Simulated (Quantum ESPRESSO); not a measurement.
Something may be wrong with this Quantum ESPRESSO 7.5 calculation of Zn5Rh.

The input pw.in:

```
&CONTROL
  calculation = 'scf'
  prefix = 'pwscf'
  outdir = './tmp'
  pseudo_dir = './pseudo'
  tprnfor = .true.
  tstress = .true.
  disk_io = 'low'
/
&SYSTEM
  ibrav = 0
  nat = 6
  ntyp = 2
  ecutwfc = 88
  nbnd = 75
  input_dft = 'pbesol'
  occupations = 'smearing'
  smearing = 'gaussian'
  degauss = 0.00999582
  vdw_corr = 'grimme-d3'
  dftd3_version = 3
/
&ELECTRONS
  conv_thr = 1.2d-09
  electron_maxstep = 50
  mixing_beta = 0.002
  mixing_ndim = 1
/
ATOMIC_SPECIES
Zn    65.3800 Zn.upf
Rh   102.9055 Rh.upf
CELL_PARAMETERS angstrom
   0.0000000000    3.4380249500    3.4380249500
   3.4380249500    0.0000000000    3.4380249500
   3.4380249500    3.4380249500    0.0000000000
ATOMIC_POSITIONS crystal
Zn     0.3758018000    0.8725945900    0.3758018000
Zn     0.3758018000    0.3758018000    0.3758018000
Zn     0.7500000000    0.7500000000    0.7500000000
Zn     0.8725945900    0.3758018000    0.3758018000
Zn     0.3758018000    0.3758018000    0.8725945900
Rh     0.0000000000    0.0000000000    0.0000000000
K_POINTS automatic
7 7 7 0 0 0
```

Potentials or basis: PseudoDojo 0.5 SR PBE standard.

Command:

```bash
$ OMP_NUM_THREADS=1 pw.x -in pw.in > pw.out
```

pw.out:

```text
This program is part of the open-source Quantum ESPRESSO suite
     for quantum simulation of materials; please cite
         "P. Giannozzi et al., J. Phys.:Condens. Matter 21 395502 (2009);
         "P. Giannozzi et al., J. Phys.:Condens. Matter 29 465901 (2017);
         "P. Giannozzi et al., J. Chem. Phys. 152 154105 (2020);
     in publications or presentations arising from this work. More details at

     IMPORTANT: XC functional enforced from input :
     Exchange-correlation= PBESOL
                           (   1   4  10   8   0   0   0)
     Any further DFT definition will be discarded
     Please, verify this is what you really want

     Message from routine setup:
     using ibrav=0 with symmetry is DISCOURAGED, use correct ibrav instead

     G-vector sticks info
     --------------------
     sticks:   dense  smooth     PW     G-vecs:    dense   smooth      PW
     Sum        2053    2053    583                61239    61239    9257

     Using Slab Decomposition

     bravais-lattice index     =            0
     lattice parameter (alat)  =       9.1880  a.u.
[... 89 lines left out ...]

     number of k points=    20  Gaussian smearing, width (Ry)=  0.0100
                       cart. coord. in units 2pi/alat
        k(    1) = (   0.0000000   0.0000000   0.0000000), wk =   0.0058309
        k(    2) = (   0.1010153   0.1010153  -0.1010153), wk =   0.0466472
        k(    3) = (   0.2020305   0.2020305  -0.2020305), wk =   0.0466472
        k(    4) = (   0.3030458   0.3030458  -0.3030458), wk =   0.0466472
        k(    5) = (   0.2020305  -0.0000000   0.0000000), wk =   0.0349854
        k(    6) = (   0.3030458   0.1010153  -0.1010153), wk =   0.1399417
[... 12 lines left out ...]
        k(   19) = (  -0.1010153  -0.5050763   0.7071068), wk =   0.1399417
        k(   20) = (  -0.0000000  -0.4040610   0.6060915), wk =   0.1399417

     Dense  grid:    61239 G-vectors     FFT dimensions: (  60,  60,  60)

     Initial potential from superposition of free atoms

     starting charge     116.9987, renormalised to     117.0000
     Starting wfcs are   60 randomized atomic wfcs +   15 random wfcs

     Self-consistent Calculation

     iteration #  1     ecut=    88.00 Ry     beta= 0.00
     Davidson diagonalization with overlap
     ethr =  1.00E-02,  avg # of iterations =  4.3

     Threshold (ethr) on eigenvalues was too large:
     Diagonalizing with lowered threshold

     Davidson diagonalization with overlap
     ethr =  3.29E-04,  avg # of iterations =  3.1

     total energy              =   -2322.80415532 Ry
     estimated scf accuracy    <       0.39454540 Ry
[... 54 lines left out ...]
     total energy              =   -2322.69819302 Ry
     estimated scf accuracy    <       0.08198600 Ry

     iteration # 10     ecut=    88.00 Ry     beta= 0.00
     Davidson diagonalization with overlap
```

Diagnose the run.

The run was cut off at its time limit. The input holds a flaw that was put in on purpose: mixing far too weak (mixing_beta = 0.002; mixing_ndim = 1).

Run time: the Quantum ESPRESSO run behind this (6 atoms in its input) was stopped at its time limit after 3.3 min of wall time on one thread of Intel Xeon Platinum 8259CL (Skylake/Cascade Lake). The host was shared with other jobs, which can slow a run.
